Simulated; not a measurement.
**Structures of BeMo3: which is lowest?**

Plane-wave DFT with scalar-relativistic PAW potentials, cutoff 420 eV, Γ-centred meshes chosen by cell and gap, Gaussian smearing with energies taken to zero width. Every cell was relaxed (cell and atoms) in a run of its own, within the symmetry of its start. Functional: PBE.

Relaxed structures (starts from databases or built by putting these elements on another compound's sites):
A. Pmma, 8 atoms in the computed cell, a = 4.362 Å, b = 4.317 Å, c = 6.153 Å; sites (symmetry × multiplicity) Be mm2 × 2, Mo mm2 × 2 + mm2 × 2 + mm2 × 2; start: built
B. Pm-3m, 4 atoms in the computed cell, a = 3.847 Å; sites (symmetry × multiplicity) Be m-3m × 1, Mo 4/mm.m × 3; start: built
C. P4/mmm, 4 atoms in the computed cell, a = 4.082 Å, c = 3.416 Å; sites (symmetry × multiplicity) Be 4/mmm × 1, Mo 4/mmm × 1 + mmm. × 2; start: built
D. P6_3/mmc, 8 atoms in the computed cell, a = 5.405 Å, c = 4.527 Å; sites (symmetry × multiplicity) Be -6m2 × 2, Mo mm2 × 6; start: built

Q: Rank them by energy. Could pressure change the order?

A:
| structure | group | E − E(lowest) (meV/atom) | V (Å³/atom) | gap on mesh (eV) |
| --- | --- | --- | --- | --- |
| C | P4/mmm | 0.0 | 14.23 | 0.00 |
| B | Pm-3m | 5.4 | 14.23 | 0.00 |
| A | Pmma | 7.9 | 14.48 | 0.00 |
| D | P6_3/mmc | 24.8 | 14.31 | 0.00 |

C is lowest, 5 meV/atom under B. The two lowest differ in volume by under 3 %, too little for a first-order estimate of what pressure does to that pair (other pairs aren't weighed here); with rigid cells even 3 % in favour of the higher one would need about 2 GPa. Other structures may lie lower than all of these, and vibrations aren't counted.

Timing: 5 timed runs behind this (PBE cell relaxation; inputs of 4 to 8 atoms) needed 15 s to 2 min of wall time each (median 86 s), on one thread of Intel Xeon 6975P-C (Granite Rapids). Launch command: `dft run input.yaml --threads 1 --pin off --max-ram 2560MiB --backend cpu --events-out ev --progress --plain --runs-dir out`. The hosts were shared, and the program was a development build.
